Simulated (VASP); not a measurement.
# PbS: deformation potentials

PbS, Fm-3m (no. 225), 2 atoms in the cell. PBE, deformation potentials by finite strains; PAW potentials Pb_d, S (PBE set).

Variation: hydrostatic, xx deformation; Step (strain; for the hydrostatic kind the relative change of volume): 0.01; Strains: hydrostatic, xx.

## Input

INCAR.step1:
```
PREC = Accurate
ENCUT = 340
EDIFF = 1E-8
LREAL = F
LASPH = T
LWAVE = F
LCHARG = F
ALGO = Normal
NELM = 100
ISMEAR = 0
SIGMA = 0.01
EFERMI = MIDGAP
GGA = PE
IBRION = 2
ISIF = 3
NSW = 60
EDIFFG = -0.001
```

INCAR.step2, as INCAR.step1 but for:
```
- IBRION = 2
- ISIF = 3
- NSW = 60
- EDIFFG = -0.001
+ ISYM = 0
+ NBANDS = 18
```

INCAR.step3, as INCAR.step2 but for:
```
- ISYM = 0
+ ICORELEVEL = 1
```

INCAR.step5, as INCAR.step3 but for:
```
- ICORELEVEL = 1
- NBANDS = 18
+ IBRION = 2
+ ISIF = 2
+ NSW = 40
+ EDIFFG = -0.001
```

KPOINTS.step1:
```
k-points
0
Gamma
  9 9 9
```

KPOINTS.step2:
```
k-points
0
Gamma
  10 10 10
```

KPOINTS.step3:
```
k-points
0
Gamma
  7 7 7
```

KPOINTS_OPT:
```
Gamma, valence top, conduction bottom
9
Reciprocal
 0.0000000000  0.0000000000  0.0000000000 1
 0.5000000000  0.0000000000  0.0000000000 1
 0.0000000000  0.5000000000  0.0000000000 1
 0.0000000000  0.0000000000  0.5000000000 1
 0.5000000000  0.5000000000  0.5000000000 1
 0.5000000000  0.0000000000  0.0000000000 1
 0.0000000000  0.5000000000  0.0000000000 1
 0.0000000000  0.0000000000  0.5000000000 1
 0.5000000000  0.5000000000  0.5000000000 1
```

POSCAR.step1:
```
PbS
1.0
    0.0000000000      2.9657500000      2.9657500000
    2.9657500000      0.0000000000      2.9657500000
    2.9657500000      2.9657500000      0.0000000000
Pb S
1 1
Direct
    0.0000000000      0.0000000000      0.0000000000
    0.5000000000      0.5000000000      0.5000000000
```

POSCAR.step2:
```
Pb S
 1.0000000000000000
     0.0000000000000000    2.9959311810415725    2.9959311810415725
     2.9959311810415725    0.0000000000000000    2.9959311810415725
     2.9959311810415725    2.9959311810415725    0.0000000000000000
 Pb  S
   1   1
Direct
  0.0000000000000000  0.0000000000000000 -0.0000000000000000
  0.5000000000000000  0.5000000000000000  0.5000000000000000
```

POSCAR.step3:
```
Pb S
 1.0000000000000000
     0.0000000000000000    2.9859613693555493    2.9859613693555493
     2.9859613693555493    0.0000000000000000    2.9859613693555493
     2.9859613693555493    2.9859613693555493    0.0000000000000000
 Pb  S
   1   1
Direct
  0.0000000000000000  0.0000000000000000 -0.0000000000000000
  0.5000000000000000  0.5000000000000000  0.5000000000000000
```

POSCAR.step4:
```
Pb S
 1.0000000000000000
     0.0000000000000000    3.0059342808826517    3.0059342808826517
     3.0059342808826517    0.0000000000000000    3.0059342808826517
     3.0059342808826517    3.0059342808826517    0.0000000000000000
 Pb  S
   1   1
Direct
  0.0000000000000000  0.0000000000000000 -0.0000000000000000
  0.5000000000000000  0.5000000000000000  0.5000000000000000
```

POSCAR.step5:
```
Pb S
 1.0000000000000000
     0.0000000000000000    2.9959311810415725    2.9959311810415725
     2.9659718692311570    0.0000000000000000    2.9959311810415725
     2.9659718692311570    2.9959311810415725    0.0000000000000000
 Pb  S
   1   1
Direct
  0.0000000000000000  0.0000000000000000  0.0000000000000000
  0.5000000000000000  0.5000000000000000  0.5000000000000000
```

POSCAR.step6:
```
Pb S
   1.00000000000000
     0.0000000000000000    2.9959311810415725    2.9959311810415725
     2.9659718692311570    0.0000000000000000    2.9959311810415725
     2.9659718692311570    2.9959311810415725    0.0000000000000000
  Pb              S
     1     1
Direct
     0.0000000000000000    0.0000000000000000    0.0000000000000000
     0.5000000000000000    0.5000000000000000    0.5000000000000000
```

POSCAR.step7:
```
Pb S
 1.0000000000000000
     0.0000000000000000    2.9959311810415725    2.9959311810415725
     3.0258904928519881    0.0000000000000000    2.9959311810415725
     3.0258904928519881    2.9959311810415725    0.0000000000000000
 Pb  S
   1   1
Direct
  0.0000000000000000  0.0000000000000000 -0.0000000000000000
  0.5000000000000001  0.5000000000000000  0.4999999999999998
```

POSCAR.step8:
```
Pb S
   1.00000000000000
     0.0000000000000000    2.9959311810415725    2.9959311810415725
     3.0258904928519881    0.0000000000000000    2.9959311810415725
     3.0258904928519881    2.9959311810415725    0.0000000000000000
  Pb              S
     1     1
Direct
     0.0000000000000000    0.0000000000000000    0.0000000000000000
     0.5000000000000000    0.5000000000000000    0.5000000000000000
```

Commands (each step's output is kept before the next begins):
```
cat potpaw_PBE.64/Pb_d/POTCAR potpaw_PBE.64/S/POTCAR > POTCAR
cp INCAR.step1 INCAR
cp KPOINTS.step1 KPOINTS
cp POSCAR.step1 POSCAR
mpirun -np 2 vasp_std > vasp.out
cp CONTCAR POSCAR
cp INCAR.step2 INCAR
cp KPOINTS.step2 KPOINTS
cp POSCAR.step2 POSCAR
mpirun -np 2 vasp_std > vasp.out
cp INCAR.step3 INCAR
cp KPOINTS.step3 KPOINTS
cp POSCAR.step3 POSCAR
mpirun -np 2 vasp_std > vasp.out
cp POSCAR.step4 POSCAR
mpirun -np 2 vasp_std > vasp.out
cp INCAR.step5 INCAR
cp POSCAR.step5 POSCAR
mpirun -np 2 vasp_std > vasp.out
cp INCAR.step3 INCAR
cp POSCAR.step6 POSCAR
mpirun -np 2 vasp_std > vasp.out
cp INCAR.step5 INCAR
cp POSCAR.step7 POSCAR
mpirun -np 2 vasp_std > vasp.out
cp INCAR.step3 INCAR
cp POSCAR.step8 POSCAR
mpirun -np 2 vasp_std > vasp.out
```

## Result

- Gap deformation potential per relative change of volume (eV): 3.35
- The same for the direct gap at Gamma per relative change of volume (eV): -7.84
- Gap deformation potential per strain xx, mean over the states that are equal without strain (eV): 3.35
- The same for the direct gap at Gamma per strain xx, mean over the states that are equal without strain (eV): -7.85

Shift of the valence top, mean over its states that are equal at rest, against the deepest core levels (eV):

| k point | per relative change of volume | per strain xx |
|---|---|---|
| 0.500 0.000 0.000 | -2.78 | -2.79 |
| 0.000 0.500 0.000 | -2.78 | -2.79 |
| 0.000 0.000 0.500 | -2.78 | -2.79 |
| 0.500 0.500 0.500 | -2.78 | -2.79 |

Shift of the conduction bottom, mean over its states that are equal at rest, against the deepest core levels (eV):

| k point | per relative change of volume | per strain xx |
|---|---|---|
| 0.500 0.000 0.000 | 0.57 | 0.57 |
| 0.000 0.500 0.000 | 0.57 | 0.57 |
| 0.000 0.000 0.500 | 0.57 | 0.57 |
| 0.500 0.500 0.500 | 0.57 | 0.57 |

Limits: Runs without spin-orbit coupling miss its shifts and splittings of the bands, which are large with heavy elements; shifts of single edges take the deepest core levels as the reference, which a strain moves a little too.

VASP 6.6.1 took 185 s on 2 cores (Intel Xeon Platinum 8488C (Sapphire Rapids)), a shared host.
